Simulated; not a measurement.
**SnGe: response at fixed volumes**

Aim: for SnGe, find the volume at zero pressure and compute its response at set volumes.

Computed with an electronic-structure code (DFT PBE, scalar-relativistic, plane waves, PAW, unless a step's input says otherwise).

**1. The starting structure**

Symmetry: F-43m, No. 216, cubic system. The conventional cell has a = 6.293 Å, b = 6.293 Å, c = 6.293 Å, α = 90.00°, β = 90.00°, γ = 90.00°. Ge (site symmetry -43m) is surrounded by 4 Sn at 2.72 Å. Around Sn (site symmetry -43m) lie 4 Ge at 2.72 Å.

Coordinates:

```cif
data_structure
_symmetry_space_group_name_H-M 'F-43m'
_symmetry_Int_Tables_number 216
_cell_length_a 6.2929
_cell_length_b 6.2929
_cell_length_c 6.2929
_cell_angle_alpha 90.000
_cell_angle_beta 90.000
_cell_angle_gamma 90.000
_cell_volume 249.20
loop_
_atom_site_label
_atom_site_type_symbol
_atom_site_symmetry_multiplicity
_atom_site_Wyckoff_symbol
_atom_site_fract_x
_atom_site_fract_y
_atom_site_fract_z
_atom_site_occupancy
Ge1 Ge 4 a 0.00000 0.00000 0.00000 1
Sn1 Sn 4 d 0.25000 0.25000 0.75000 1
```

The cell was made up by rule, so the compound may not exist in this form.

This is a trial structure, the zincblende prototype, and another one may lie lower.

**2. Seeking zero pressure, try 1**

File input.yaml:

```yaml
crystal:
  lattice:
    - [0.0, 3.146443497, 3.146443497]
    - [3.146443497, 0.0, 3.146443497]
    - [3.146443497, 3.146443497, 0.0]
  atoms:
    - { symbol: Ge, position: [0.0, 0.0, 0.0] }
    - { symbol: Sn, position: [0.25, 0.25, 0.25] }
basis:
  ecutwfc: 420
kpoints:
  mp_grid: { grid: [6, 6, 6] }
hamiltonian:
  xc: pbe
scf:
  occupations: { method: gaussian, width: 0.05 }
output:
  forces: true
  stress: true
  eigenvalues: true
```

Launch:

```sh
dft run input.yaml --threads 1 --pin off --max-ram 1228MiB --backend cpu --events-out ev --progress --plain --runs-dir out
```

Log, cut to the lines that bear on the results:

```text
[...]
SCF converged after 7 iterations
Free energy (F): -10319.092714 eV
[...]
E sigma→0 (E₀):  -10319.092453 eV
Entropy (-TS):   -0.000522 eV (-0.261 meV/atom)
Fermi energy:    6.799409 eV
[...]
--- Forces (eV/Å), atoms counted from 1 ---
  atom   1  Ge     0.00000000    -0.00000000     0.00000000
  atom   2  Sn    -0.00000000     0.00000000     0.00000000
[...]
--- Stress (GPa, compression-positive) ---
       -1.489772       0.000000       0.000000
       -0.000000      -1.489772       0.000000
       -0.000000       0.000000      -1.489772
  P = ⅓ Tr σ = -1.4898 GPa (-14.898 kbar)
--- Band table (eV; the first three rows and the last of 16) ---
  k-point 0: bands = ["-17.4828", "-17.4828", "-17.4828", "-17.4697", "-17.4697", "-14.4683", "-14.4683", "-14.4683", "-14.4383", "-14.4383", "-3.9527", "5.7008", "7.0247", "7.0247", "7.0247", "9.3570", "9.3570", "9.3570"]
[...]
```

Run time: 3.7 s. Hardware: 1 thread of Arm Neoverse N1, shared host; peak memory 0.33 GiB.

**3. Seeking zero pressure, try 2**

input.yaml: that of step 2 with these lines changed.

```diff
@@ -2,5 +2,5 @@
   lattice:
-    - [0.0, 3.146443497, 3.146443497]
-    - [3.146443497, 0.0, 3.146443497]
-    - [3.146443497, 3.146443497, 0.0]
+    - [0.0, 3.1333684527, 3.1333684527]
+    - [3.1333684527, 0.0, 3.1333684527]
+    - [3.1333684527, 3.1333684527, 0.0]
   atoms:
```

Launch:

```sh
dft run input.yaml --threads 1 --pin off --max-ram 1228MiB --backend cpu --events-out ev --progress --plain --runs-dir out
```

Log, cut to the lines that bear on the results:

```text
[...]
SCF converged after 6 iterations
Free energy (F): -10319.098726 eV
[...]
E sigma→0 (E₀):  -10319.098465 eV
Entropy (-TS):   -0.000522 eV (-0.261 meV/atom)
Fermi energy:    6.971613 eV
[...]
--- Forces (eV/Å), atoms counted from 1 ---
  atom   1  Ge     0.00000000     0.00000000    -0.00000000
  atom   2  Sn    -0.00000000     0.00000000    -0.00000000
[...]
--- Stress (GPa, compression-positive) ---
       -0.992659      -0.000000      -0.000000
        0.000000      -0.992659       0.000000
        0.000000       0.000000      -0.992659
  P = ⅓ Tr σ = -0.9927 GPa (-9.927 kbar)
--- Band table (eV; the first three rows and the last of 16) ---
  k-point 0: bands = ["-17.3446", "-17.3446", "-17.3446", "-17.3309", "-17.3309", "-14.3331", "-14.3331", "-14.3331", "-14.3016", "-14.3016", "-3.8847", "5.9341", "7.1712", "7.1712", "7.1712", "9.5104", "9.5104", "9.5104"]
[...]
```

Run time: 3.4 s. Hardware: 1 thread of Arm Neoverse N1, shared host; peak memory 0.33 GiB.

**4. Coarse point 3 of the search for the rest volume**

input.yaml: that of step 3 with these lines changed.

```diff
@@ -2,5 +2,5 @@
   lattice:
-    - [0.0, 3.1333684527, 3.1333684527]
-    - [3.1333684527, 0.0, 3.1333684527]
-    - [3.1333684527, 3.1333684527, 0.0]
+    - [0.0, 3.1094144894, 3.1094144894]
+    - [3.1094144894, 0.0, 3.1094144894]
+    - [3.1094144894, 3.1094144894, 0.0]
   atoms:
```

Launch:

```sh
dft run input.yaml --threads 1 --pin off --max-ram 1228MiB --backend cpu --events-out ev --progress --plain --runs-dir out
```

Log, cut to the lines that bear on the results:

```text
[...]
SCF converged after 6 iterations
Free energy (F): -10319.103104 eV
[...]
E sigma→0 (E₀):  -10319.102843 eV
Entropy (-TS):   -0.000522 eV (-0.261 meV/atom)
Fermi energy:    7.295944 eV
[...]
--- Forces (eV/Å), atoms counted from 1 ---
  atom   1  Ge     0.00000000    -0.00000000    -0.00000000
  atom   2  Sn    -0.00000000    -0.00000000    -0.00000000
[...]
--- Stress (GPa, compression-positive) ---
        0.009141       0.000000      -0.000000
        0.000000       0.009141       0.000000
       -0.000000       0.000000       0.009141
  P = ⅓ Tr σ = 0.0091 GPa (0.091 kbar)
--- Band table (eV; the first three rows and the last of 16) ---
  k-point 0: bands = ["-17.0864", "-17.0864", "-17.0864", "-17.0715", "-17.0715", "-14.0819", "-14.0819", "-14.0819", "-14.0474", "-14.0474", "-3.7572", "6.3710", "7.4467", "7.4467", "7.4467", "9.7978", "9.7978", "9.7978"]
[...]
```

Wall time 3.1 s (1 thread of Arm Neoverse N1, shared host); peak memory 0.33 GiB.

Symmetry fixes shape and atoms, so only the volume is sought, on a coarse mesh:

| try | volume (Å³/atom) | pressure (GPa) |
| --- | --- | --- |
| 1 | 31.150 | -1.49 |
| 2 | 30.763 | -0.99 |
| 3 | 30.063 | 0.01 |

**5. Single point at 0.966 V0**

File input.yaml:

```yaml
crystal:
  lattice:
    - [0.0, 3.0738, 3.0738]
    - [3.0738, 0.0, 3.0738]
    - [3.0738, 3.0738, 0.0]
  atoms:
    - { symbol: Ge, position: [0.0, 0.0, 0.0] }
    - { symbol: Sn, position: [0.25, 0.25, 0.25] }
basis:
  ecutwfc: 420
kpoints:
  mp_grid: { grid: [12, 12, 12] }
hamiltonian:
  xc: pbe
scf:
  occupations: { method: fermi_dirac, width: 0.15 }
output:
  forces: true
  stress: true
  eigenvalues: true
```

Launch:

```sh
dft run input.yaml --threads 1 --pin off --max-ram 1228MiB --backend cpu --events-out ev --progress --plain --runs-dir out
```

Log, cut to the lines that bear on the results:

```text
Warning: RAYON_NUM_THREADS=1 ignored (pool sized by the plan → 1); use --threads N
[...]
Pseudopotentials: kind: paw
Pseudopotential: Ge, paw, valence charge 14, recommended cutoff 420 eV (normal), Ge.paw
Pseudopotential: Sn, paw, valence charge 14, recommended cutoff 420 eV (normal), Sn.paw
Functional definition: PBE
[...]
Crystal: 2 atoms, lattice volume = 58.084 Å³
Basis set: ecut = 420 eV, 1139 PW (Γ), exchange–correlation on 60×60×60 points (8 copies of the dense FFT grid, shifted against one another)
Bands: 18, of which v1, the nominal top of the filled ones, is band 14 counted from 1 (13 counted from 0)
Symmetry: 24 space group operations
Space group: F-43m (ITA 216), of the structure as read, at distance tolerance 3.9e-5 Å
k-points: 72 of 1728 (time reversal used)
[...]
SCF iter   1: F=—  HF=-10319.135192 eV  |F-HF|=—  |Δ(HF+E_count)|=         —  Δρ=1.08e-3  dr2=9.88e-4  ethr=1.77e-3  ⟨swp⟩=5.3  Hψ=6306  notcnv=0
[...]
SCF iter   7: F=-10319.134759 eV  HF=-10319.134759 eV  |F-HF|=3.07e-8  |Δ(HF+E_count)|=   7.36e-7  Δρ=1.05e-5  dr2=3.32e-8  ethr=3.57e-10  ⟨swp⟩=7.0  Hψ=6340  notcnv=0
[...]
SCF converged after 7 iterations
Free energy (F): -10319.134759 eV
[...]
E sigma→0 (E₀):  -10319.128719 eV
Entropy (-TS):   -0.012081 eV (-6.040 meV/atom)
Fermi energy:    7.865555 eV
[...]
--- Forces (eV/Å), atoms counted from 1 ---
  atom   1  Ge     0.00000000    -0.00000000    -0.00000000
  atom   2  Sn    -0.00000000    -0.00000000    -0.00000000
[...]
--- Stress (GPa, compression-positive) ---
        1.697301      -0.000000       0.000000
        0.000000       1.697301       0.000000
       -0.000000       0.000000       1.697301
  P = ⅓ Tr σ = 1.6973 GPa (16.973 kbar)
--- Band table (eV; the first three rows and the last of 72) ---
  k-point 0: bands = ["-16.7067", "-16.7067", "-16.7067", "-16.6898", "-16.6898", "-13.7040", "-13.7040", "-13.7040", "-13.6642", "-13.6642", "-3.5692", "7.0345", "7.8645", "7.8645", "7.8645", "10.2360", "10.2360", "10.2360"]
[...]
```

It took 12 s on 1 thread of Arm Neoverse N1, shared host; peak memory 0.39 GiB.

**6. Phonons at Γ at 0.966 V0**

input.yaml: that of step 5 with these lines changed.

```diff
@@ -17,4 +17,5 @@
 output:
-  forces: true
-  stress: true
   eigenvalues: true
+phonons:
+  method: dfpt
+  eigenvectors: true
```

Launch:

```sh
dft run input.yaml --threads 1 --pin off --max-ram 1228MiB --backend cpu --events-out ev --progress --plain --runs-dir out
```

Log, cut to the lines that bear on the results:

```text
Warning: RAYON_NUM_THREADS=1 ignored (pool sized by the plan → 1); use --threads N
zone centre: on kpoints.mp_grid the ground state, and the responses unless they are solved on pairs of k-points, stand on 163 of the mesh's 1728 k-points, reduced under 8 symmetry operations, with k and −k counted as one. Each operation leaves every solved displacement unchanged or reverses it
[...]
[... 4 set-up lines as earlier in the session ...]
[...]
Crystal: 2 atoms, lattice volume = 58.084 Å³
Basis set: ecut = 420 eV, 1139 PW (Γ), exchange–correlation on 60×60×60 points (8 copies of the dense FFT grid, shifted against one another)
Bands: 18, of which v1, the nominal top of the filled ones, is band 14 counted from 1 (13 counted from 0)
[...]
SCF converged after 11 iterations
Free energy (F): -10319.134759 eV
[...]
E sigma→0 (E₀):  -10319.128718 eV
Entropy (-TS):   -0.012082 eV (-6.041 meV/atom)
Fermi energy:    7.865511 eV
[...]
--- Band table (eV; the first three rows and the last of 163) ---
  k-point 0: bands = ["-16.7071", "-16.7071", "-16.7071", "-16.6901", "-16.6901", "-13.7042", "-13.7042", "-13.7042", "-13.6643", "-13.6643", "-3.5693", "7.0344", "7.8645", "7.8645", "7.8645", "10.2360", "10.2360", "10.2360"]
[...]
--- Phonons (Γ-DFPT): 2 representative perturbations + reference, on 163 of 1728 k-points (Σ response iterations 6) ---
  k mesh reduced under 8 symmetry operations, with k and −k counted as one. Each operation leaves every solved displacement unchanged or reverses it
  ASR residual: 5.933e-5 → 0.000e0 eV/Å²; symmetrization residual: 6.063e-7 eV/Å²
  ASR residual per site (eV/Å²): 1.94e-5 5.93e-5
  Γ frequencies (cm⁻¹): 0.00 0.00 0.00 226.02 226.02 226.02
  non-analytic LO–TO correction: not included (Born effective charges unavailable; polar crystals: no LO–TO splitting at Γ)
```

It took 1.7 min on 1 thread of Arm Neoverse N1, shared host; peak memory 0.8 GiB.

The optical modes at Γ, the three translations left out (i: imaginary):

| cm⁻¹ | meV | modes |
| --- | --- | --- |
| 226 | 28.0 | 3 |

Displacements in the lowest optical mode (226 cm⁻¹), eigenvector over the root of the mass, scaled so that the longest move is 1. It is one member of a degenerate level, so its direction within the level is arbitrary.

| atom | x | y | z |
| --- | --- | --- | --- |
| Ge1 | 0.00 | 0.93 | -0.36 |
| Sn2 | 0.00 | -0.57 | 0.22 |

**7. Single point at 1.012 V0**

File input.yaml:

```yaml
crystal:
  lattice:
    - [0.0, 3.1218, 3.1218]
    - [3.1218, 0.0, 3.1218]
    - [3.1218, 3.1218, 0.0]
  atoms:
    - { symbol: Ge, position: [0.0, 0.0, 0.0] }
    - { symbol: Sn, position: [0.25, 0.25, 0.25] }
basis:
  ecutwfc: 420
kpoints:
  mp_grid: { grid: [12, 12, 12] }
hamiltonian:
  xc: pbe
scf:
  occupations: { method: fermi_dirac, width: 0.15 }
output:
  forces: true
  stress: true
  eigenvalues: true
  write_density: true
  write_potential: true
  elf: true
  volumetric_format: npy
```

Launch:

```sh
dft run input.yaml --threads 1 --pin off --max-ram 1228MiB --backend cpu --events-out ev --progress --plain --runs-dir out
```

Log, cut to the lines that bear on the results:

```text
Warning: RAYON_NUM_THREADS=1 ignored (pool sized by the plan → 1); use --threads N
[...]
[... 4 set-up lines as earlier in the session ...]
[...]
Crystal: 2 atoms, lattice volume = 60.848 Å³
Basis set: ecut = 420 eV, 1243 PW (Γ), exchange–correlation on 60×60×60 points (8 copies of the dense FFT grid, shifted against one another)
Bands: 18, of which v1, the nominal top of the filled ones, is band 14 counted from 1 (13 counted from 0)
[... 2 set-up lines as earlier in the session ...]
k-points: 72 of 1728 (time reversal used)
[...]
SCF iter   1: F=—  HF=-10319.144502 eV  |F-HF|=—  |Δ(HF+E_count)|=         —  Δρ=1.08e-3  dr2=1.23e-3  ethr=1.77e-3  ⟨swp⟩=5.4  Hψ=6299  notcnv=0
[...]
SCF iter   7: F=-10319.144139 eV  HF=-10319.144139 eV  |F-HF|=6.02e-8  |Δ(HF+E_count)|=   1.13e-6  Δρ=8.27e-6  dr2=2.32e-8  ethr=3.57e-10  ⟨swp⟩=10.9  Hψ=9756  notcnv=0
[...]
SCF converged after 7 iterations
Free energy (F): -10319.144139 eV
[...]
E sigma→0 (E₀):  -10319.136866 eV
Entropy (-TS):   -0.014547 eV (-7.274 meV/atom)
Fermi energy:    7.262481 eV
[...]
--- Forces (eV/Å), atoms counted from 1 ---
  atom   1  Ge     0.00000000    -0.00000000    -0.00000000
  atom   2  Sn    -0.00000000    -0.00000000     0.00000000
[...]
--- Stress (GPa, compression-positive) ---
       -0.511001       0.000000      -0.000000
        0.000000      -0.511001       0.000000
       -0.000000       0.000000      -0.511001
  P = ⅓ Tr σ = -0.5110 GPa (-5.110 kbar)
--- Band table (eV; the first three rows and the last of 72) ---
  k-point 0: bands = ["-17.2383", "-17.2383", "-17.2383", "-17.2240", "-17.2240", "-14.2202", "-14.2202", "-14.2202", "-14.1869", "-14.1869", "-3.8332", "6.1326", "7.2929", "7.2929", "7.2929", "9.6426", "9.6426", "9.6426"]
[...]
```

Wall time 20 s (1 thread of Arm Neoverse N1, shared host); peak memory 0.39 GiB.

Axes a, b and c in the maps are those of this run's conventional cell (a, b, c = 6.244, 6.244, 6.244 Å).

Density in a lattice plane of the grid's cell (edges 6.24 and 6.24 Å, at 0.000 of the third edge), which holds Ge.

Values in e/Å³, 12 rows by 12 columns:
```
 5.22  1.15  0.27  0.10  0.04  0.02  0.02  0.02  0.04  0.10  0.27  1.14
 0.35  0.27  0.17  0.10  0.06  0.04  0.04  0.04  0.06  0.10  0.17  0.27
 0.10  0.10  0.10  0.10  0.10  0.10  0.10  0.10  0.10  0.11  0.10  0.10
 0.04  0.04  0.06  0.10  0.17  0.27  0.35  0.27  0.17  0.10  0.06  0.04
 0.02  0.02  0.04  0.10  0.27  1.15  5.22  1.14  0.27  0.10  0.04  0.02
 0.01  0.02  0.04  0.10  0.35  5.22 56.62  5.22  0.35  0.10  0.04  0.02
 0.02  0.02  0.04  0.10  0.27  1.14  5.22  1.15  0.27  0.10  0.04  0.02
 0.04  0.04  0.06  0.10  0.17  0.27  0.35  0.27  0.17  0.10  0.06  0.04
 0.10  0.10  0.10  0.11  0.10  0.10  0.10  0.10  0.10  0.10  0.10  0.10
 0.35  0.27  0.17  0.10  0.06  0.04  0.04  0.04  0.06  0.10  0.17  0.27
 5.22  1.14  0.27  0.10  0.04  0.02  0.02  0.02  0.04  0.10  0.27  1.15
56.62  5.22  0.35  0.10  0.04  0.02  0.01  0.02  0.04  0.10  0.35  5.22
```
Columns run along the first of these edges and rows up along the second, over one cell in 12 and 12 even steps from the bottom left corner. Atoms in the plane (fractional): Ge at (0.00, 0.00), Ge at (0.50, 0.50).

ELF in the same plane.

Ten even steps from '0' (0.01) to '9' (0.57):
```
014688631000000013688641
456899642100000124699865
778998643211011234689987
889986554433233445568998
666665556666666665556666
233445568998889986554433
011234689987778998643211
000124699865456899642100
000013688641014688631000
000013687620502678631000
000013688641014688631000
000124699865456899642100
011234689987778998643211
233445568998889986554433
666665556666666665556666
889986554433233445568998
778998643211011234689987
456899642100000124699865
014688631000000013688641
502678631000000013687620
```
Columns run along the first of these edges and rows up along the second, over one cell in 24 and 20 even steps from the bottom left corner. Atoms in the plane (fractional): Ge at (0.00, 0.00), Ge at (0.50, 0.50).

Both are smooth fields of the valence electrons: close to the nuclei they are not physical.

Outside the cores ELF peaks at 0.72 on the Ge–Sn line, 1.2 Å from Ge.

**8. Changing settings: occupations.method methfessel_paxton, occupations.width 0.2, chi_scale 0.0**

input.yaml: that of step 7 with these lines changed.

```diff
@@ -15,10 +15,7 @@
 scf:
-  occupations: { method: fermi_dirac, width: 0.15 }
+  occupations: { method: methfessel_paxton, width: 0.2 }
+  initial_density: { chi_scale: 0.0 }
 output:
   forces: true
+  eigenvalues: true
   stress: true
-  eigenvalues: true
-  write_density: true
-  write_potential: true
-  elf: true
-  volumetric_format: npy
```

Launch:

```sh
dft run input.yaml --threads 1 --pin off --max-ram 1228MiB --backend cpu --events-out ev --progress --plain --runs-dir out
```

Log, cut to the lines that bear on the results:

```text
Warning: RAYON_NUM_THREADS=1 ignored (pool sized by the plan → 1); use --threads N
[...]
[... 4 set-up lines as earlier in the session ...]
[...]
Crystal: 2 atoms, lattice volume = 60.848 Å³
Basis set: ecut = 420 eV, 1243 PW (Γ), exchange–correlation on 60×60×60 points (8 copies of the dense FFT grid, shifted against one another)
Bands: 18, of which v1, the nominal top of the filled ones, is band 14 counted from 1 (13 counted from 0)
[... 2 set-up lines as earlier in the session ...]
k-points: 72 of 1728 (time reversal used)
[...]
SCF converged after 8 iterations
Stability not checked: this state was not tested for a lower state beside it, because cold or Methfessel-Paxton smearing, or corrected tetrahedra, fill the levels in a way that the test cannot read (fill_not_monotonic; see scf.lower_state_search)
Free energy (F): -10319.137686 eV
[...]
E sigma→0 (E₀):  -10319.137571 eV
Entropy (-TS):   -0.000456 eV (-0.228 meV/atom)
Fermi energy:    7.201407 eV
[...]
--- Forces (eV/Å), atoms counted from 1 ---
  atom   1  Ge     0.00000000     0.00000000     0.00000000
  atom   2  Sn    -0.00000000     0.00000000    -0.00000000
[...]
--- Stress (GPa, compression-positive) ---
       -0.574892      -0.000000      -0.000000
       -0.000000      -0.574892       0.000000
       -0.000000       0.000000      -0.574892
  P = ⅓ Tr σ = -0.5749 GPa (-5.749 kbar)
--- Band table (eV; the first three rows and the last of 72) ---
  k-point 0: bands = ["-17.2372", "-17.2372", "-17.2372", "-17.2229", "-17.2229", "-14.2199", "-14.2199", "-14.2199", "-14.1867", "-14.1867", "-3.8320", "6.1339", "7.2942", "7.2942", "7.2942", "9.6433", "9.6433", "9.6433"]
[...]
```

Run time: 15 s. Hardware: 1 thread of Arm Neoverse N1, shared host; peak memory 0.38 GiB.

| run | ending | energy change | pressure (GPa) | gap (eV) | force (eV/Å) | cycles | time |
| --- | --- | --- | --- | --- | --- | --- | --- |
| step 7 | converged | 0 | -0.5 | 0.00 | 0.00 | 7 | 20 s |
| variant | converged | -0.4 meV/atom (σ→0) | -0.6 | 0.00 | 0.00 | 8 | 15 s |

Changing the smearing and start leaves the energy as it was (-0.4 meV/atom).

[end of part 1 of 2]
